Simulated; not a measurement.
Relaxed sheet of SiO$_{2}$ (a trial structure of the 1H type):

```
Si O
1.0
     2.61499    0.00000    0.00000
    -1.30749    2.26464    0.00000
     0.00000    0.00000   32.00000
Si O
1 2
Direct
  0.00000 0.00000 0.50000
  0.33333 0.66667 0.53395
  0.33333 0.66667 0.46605
```

Theory: DFT PBE+D3(BJ), scalar-relativistic, plane waves, PAW. Settings: cutoff 420 eV, Γ-centred mesh 12×12×1 on the computed 3-atom cell, Gaussian smearing of 0.02 eV; no spin polarisation. No periodic images along c.

Atoms relax at each strain; stress is positive in compression. Unstrained: gap 3.41 eV, thickness 2.173 Å.

Question: How does it respond to strain along x (y held) of -2, +2, +5 %?

Answer:
| strain (%) | ΔE (meV/cell) | σxx (N/m) | σyy (N/m) | gap | thickness (Å) |
| --- | --- | --- | --- | --- | --- |
| -2 | 20.9 | 5.79 | 1.19 | 3.67 eV | 2.172 |
| +2 | 18.8 | -4.96 | -1.14 | 3.14 eV | 2.175 |
| +5 | 108.7 | -10.99 | -2.71 | 2.71 eV | 2.179 |

Timing: 4 of the runs behind this (inputs of 3 atoms) took 29 s to 2.1 min of wall time each, on one thread of Arm Neoverse N1. The hosts were shared, so the times are rough. The program was a development build.
